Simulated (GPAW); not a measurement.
Crystal: MnSe.

```
CELL_PARAMETERS angstrom
3.36745 3.36745 0.00000
-3.36745 3.36745 0.00000
0.00000 0.00000 3.36745
ATOMIC_POSITIONS crystal
Mn 0.00000 0.00000 0.00000
Mn 0.50000 0.50000 0.00000
Se 0.50000 0.00000 0.50000
Se 0.00000 0.50000 0.50000
```

The cell comes from a database or a generator and needn't be the stable form of this composition.

The cell isn't the ideal one: the cell as VASP's run set it.

Base run:

* Program: GPAW 26.7.0
* Functional: PBE
* Potentials or basis: GPAW PAW data sets (gpaw-data 1.2.1)
* Cutoff: 600 eV
* Basis: pw
* k mesh: 4 × 4 × 6
* Occupations: gaussian, width 0.05 eV
* Spin: collinear spin, antiferromagnetic start
* Starting moments: [4.0, -4.0, 0.0, 0.0] μB
* Hubbard terms: Mn d U = 7 eV

Its results: band gap on the k mesh none (metal or under the smearing width); pressure 6.6 GPa; net moment 0.00 μB per cell; site moments Mn +4.61, -4.61; Se -0.00 μB.

The run is repeated on the same cell with these changes: hubbard terms from Mn d U = 7 eV to Mn d U = 3 eV. What comes out?

Band gap on the k mesh none (metal or under the smearing width); pressure 2.2 GPa; net moment 0.00 μB per cell; site moments Mn +4.41, -4.41; Se -0.00 μB.

Not every run made on this cell is shown here.

Timing: of two timed runs behind this (PBE+U single point; inputs of 4 atoms), the shorter took 38 s of wall time and the longer 39 s, on one thread of AMD EPYC 9R45 (Zen 5). The hosts were shared, so the times are rough.
